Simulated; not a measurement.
The calculation used DFT PBE, scalar-relativistic, plane waves, PAW. Settings: cutoff 420 eV, Γ-centred meshes spaced at most about 0.3 Å⁻¹, and about 0.25 Å⁻¹ or finer for metals (2π included), Gaussian smearing. No spin polarisation.

These are static total energies at zero pressure.

Two forms of Ge2As were relaxed alike.

A.

```yaml
crystal:
  lattice:
    - [1.96051, 1.13190, 11.45475]
    - [-1.96051, 1.13190, 11.45475]
    - [0.00000, -2.26380, 11.45475]
  atoms:
    - { symbol: Ge, position: [0.32058, 0.32058, 0.32058] }
    - { symbol: Ge, position: [0.67942, 0.67942, 0.67942] }
    - { symbol: Ge, position: [0.24832, 0.24832, 0.24832] }
    - { symbol: Ge, position: [0.75169, 0.75169, 0.75169] }
    - { symbol: As, position: [0.88274, 0.88274, 0.88274] }
    - { symbol: As, position: [0.11726, 0.11726, 0.11726] }
```

B.

```yaml
crystal:
  lattice:
    - [-2.39675, 5.88694, 2.52613]
    - [2.39675, -5.88694, 2.52613]
    - [2.39675, 5.88694, -2.52613]
  atoms:
    - { symbol: Ge, position: [0.56275, 0.14861, 0.41413] }
    - { symbol: Ge, position: [0.43725, 0.85139, 0.58587] }
    - { symbol: Ge, position: [0.23448, 0.14861, 0.08587] }
    - { symbol: Ge, position: [0.76552, 0.85139, 0.91413] }
    - { symbol: As, position: [0.92035, 0.17035, 0.75000] }
    - { symbol: As, position: [0.07965, 0.82965, 0.25000] }
```

Question: Which is lower in energy, and by how much?

Answer: A is lower, by 103 meV/atom. A has space group R-3m (No. 166), 25.4 Å³/atom and a gap of 0.03 eV on its mesh; B has space group Imma (No. 74), 23.8 Å³/atom and no gap. Counting As atoms around Ge (those within 1.25 times the shortest such distance or 1.15 times the sum of covalent radii; a plus sign parts nearer from farther groups; the shortest distance is added where it is long for a bond; a slash parts the counts of unlike sites), A has Ge 3/3+3 from 4.2 Å and B has Ge 1. A holds Ge–Ge nets (shortest 2.43 Å); B holds Ge–Ge nets (shortest 2.52 Å) and As–As chains (shortest 2.53 Å). Both come from invented guesses.

No dispersion correction is applied, so the spacing and binding between layers, chains or molecules are poorly described (R-3m), and this can change margins and order among such cells. Cells relaxed within their symmetry can be saddle points.
